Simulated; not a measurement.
## rocksalt-structured LaTe

**The experiment.** The Crystallography Open Database holds a cell as deposited of cubic LaTe (space group Fm-3m), temperature not stated (1966): a = 6.429 Å, 33.22 Å³/atom.

Computed with an electronic-structure code (plane waves, PAW, 420 eV cutoff): PBE, scalar-relativistic, no spin polarisation, 10×10×10 k-mesh, Gaussian smearing of 0.05 eV; PAW files: the program's generated set soft_2.

```cif
data_structure
_symmetry_space_group_name_H-M 'P 1'
_symmetry_Int_Tables_number 1
_cell_length_a 4.5872
_cell_length_b 4.5872
_cell_length_c 4.5872
_cell_angle_alpha 60.000
_cell_angle_beta 60.000
_cell_angle_gamma 60.000
_cell_volume 68.25
loop_
_atom_site_label
_atom_site_type_symbol
_atom_site_fract_x
_atom_site_fract_y
_atom_site_fract_z
_atom_site_occupancy
La1 La 0.50000 0.50000 0.50000 1
Te1 Te 0.00000 0.00000 0.00000 1
```

The start was a prototype's sites filled with these elements; the Crystallography Open Database holds the compound in this structure.

The cell above was scaled in volume, its shape and atoms being fixed by the lattice's symmetry. Energies are counted from the cell above.

Cell and atoms are those of this level's equilibrium.

| V (Å³/atom) | ΔE (meV/atom) | P from the stress (GPa) |
| --- | --- | --- |
| 32.250 | 19.56 | 3.52 |
| 32.762 | 10.04 | 2.45 |
| 33.445 | 2.41 | 1.16 |
| 34.127 | 0.00 | 0.00 |
| 34.810 | 2.26 | -1.04 |
| 35.492 | 8.71 | -1.96 |
| 36.516 | 25.26 | -3.18 |
| 37.540 | 48.93 | -4.20 |

Q: Do the energies and the pressures agree? Compare −ΔE/ΔV between neighbouring points (1 meV/Å³ = 0.1602 GPa) with the mean of their pressures.

A: 
```csv
interval (Å³/atom),−ΔE/ΔV (GPa),mean P (GPa)
32.25 to 32.76,3.0,3.0
32.76 to 33.44,1.8,1.8
33.44 to 34.13,0.6,0.6
34.13 to 34.81,-0.5,-0.5
34.81 to 35.49,-1.5,-1.5
35.49 to 36.52,-2.6,-2.6
36.52 to 37.54,-3.7,-3.7
```
They differ by 0.02 GPa at most.

Q: What do the two routes give for V0, B0 and B0′?

A: A third-order Birch–Murnaghan fit of the energies: V0 = 34.13 Å³/atom, B0 = 55 GPa, B0′ = 4.6. A polynomial of P in ln V, with B = −dP/d ln V at P = 0: V0 = 34.13 Å³/atom, B0 = 55 GPa, B0′ = 4.6.

B0·V0 = 54.8 GPa × 34.13 Å³ = 11.67 eV/atom sets the scale: near the minimum ΔE ≈ ½ B0 V0 x², with x = V/V0 − 1, and a pressure of 0.5 GPa squeezes the volume by about 1 %. At the ends of the curve: x = −5.5 % predicts 17.6 meV/atom and the run gives 19.6; x = +10.0 % predicts 58.4 meV/atom and the run gives 48.9. The curve is steeper than the parabola on the compressed side and flatter on the expanded side: the bulk modulus rises with pressure.

**Against experiment.** PBE gives 6.487 Å and 34.13 Å³/atom, +2.7 % in volume (+0.9 % in length) from the database's cell. PBE usually overestimates volumes by a few per cent.

For elements this heavy, spin–orbit coupling would shift levels and gaps; it isn't included here. The cell is a metal with an odd number of electrons, and spin polarisation wasn't tried.

The matching energy and stress routes make the equilibrium volume and the bulk modulus of 55 GPa numerically sound within this setup, though their agreement doesn't test the functional or the PAW data. The asymmetry of the curve reflects the bonding: overlap repulsion between the La and Te closed shells grows rapidly on compression, while the electrostatic and covalent attraction weakens more gradually on expansion. In the usual ionic picture, La³⁺ and Te²⁻ leave one electron per formula unit in a conduction band of largely La 5d character, which accounts for the metallicity. The large, polarisable telluride ion and the long La–Te contacts probably keep the lattice fairly soft.

The volume comparison sets a static lattice against a measured cell. Zero-point and thermal expansion would normally enlarge the calculated cell, so the underlying overestimate is probably somewhat greater than +2.7 %. Because only uniform scaling of the rocksalt structure was sampled, the curve doesn't show whether another structure, such as the CsCl type, becomes favoured under pressure.

Cost: 8 of the runs behind this (PBE single point; inputs of 2 atoms) took 3.3 to 20 s of wall time each (median 3.7 s), on 2 threads of Arm Neoverse N1. Launch command: `dft run input.yaml --threads 2 --pin off --max-ram 3072MiB --backend cpu --events-out ev --progress --plain --runs-dir out`. The hosts were shared with other jobs. The program was a development build.
